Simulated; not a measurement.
These are results of DFT PBE, scalar-relativistic, plane waves, PAW, not measurements. Each cell gets a short relaxation within its symmetry: 420 eV, a coarse mesh through Γ, smearing of 0.15 eV, at most 16 steps to 0.08 eV/Å and 0.8 GPa. No spin polarisation. Energies are free energies per atom, good to about 0.1 eV/atom between metallic cells, end volumes are rough, and groups of ends are read at 0.1 Å.

Two trial cells of In3B2H3, not yet relaxed:

Cell 1.

```xyz
8
Lattice="2.7274 -3.5516 0.0000 2.7274 3.5516 0.0000 0.0000 0.0000 7.0325" Properties=species:S:1:pos:R:3 pbc="T T T"
In    0.0000    0.0000    5.0050
In    0.0000    0.0000    2.0275
In    2.7274    0.0000    0.0000
B     2.7274   -1.2465    3.5162
B     2.7274    1.2465    3.5162
H     1.3637    1.7758    3.5162
H     1.3637   -1.7758    3.5162
H     0.0000    0.0000    3.5162
```

Cell 2.

```xyz
8
Lattice="6.7220 0.0000 0.0000 -3.3610 5.8214 0.0000 0.0000 0.0000 2.8380" Properties=species:S:1:pos:R:3 pbc="T T T"
In    5.1307    0.0000    0.0000
In    0.7957    1.3781    0.0000
In   -2.5653    4.4433    0.0000
B     0.0000    3.8809    0.0000
B     3.3610    1.9405    0.0000
H     2.8160    0.0000    1.4190
H     1.9530    3.3827    1.4190
H    -1.4080    2.4387    1.4190
```

Q: Which is lower as given, and which after relaxing?

A: As given, cell 1 is lower by 0.24 eV/atom. Relaxed, cell 1 is lower by 0.59 eV/atom, so the order holds. Cell 1 goes from Cmmm at 17.0 Å³/atom to Cmmm at 13.8 Å³/atom and gains 0.59 eV/atom. Cell 2 goes from P-62m at 13.9 Å³/atom to P-62m at 14.7 Å³/atom and gains 0.24 eV/atom. The closest pair in cell 1 goes from B–H at 1.46 Å to B–H at 1.45 Å. The closest pair in cell 2 goes from B–H at 2.46 Å to In–H at 2.22 Å. At the end: counting B or H atoms around In (for each partner element, those within 1.25 times its shortest distance or 1.15 times the sum of covalent radii, where it is the nearest in units of that sum or under 1.3; a plus sign parts groups by distance over the sum of covalent radii; the shortest distance is added where it exceeds 1.18 times the sum of covalent radii; a slash parts the counts of unlike sites), cell 1 has In 4 from 3.7 Å/1+2+4 and cell 2 has In 2+2. Cell 1 holds B–B pairs (shortest 1.64 Å); in cell 2 the shortest B–B distance is 3.23 Å.

With hydrogen, zero-point motion can shift such differences by 10 meV/atom or more.

Cost: of two of the runs behind this (PBE cell relaxation; inputs of 8 atoms), the shorter needed 22 s of wall time and the longer 27 s, on one thread of Intel Xeon at 2.7 GHz. Launch command: `dft run input.yaml --threads 1 --pin off --max-ram 2560MiB --backend cpu --events-out ev --progress --plain --runs-dir out`. The hosts were shared, so the times are rough. The program was a development build.
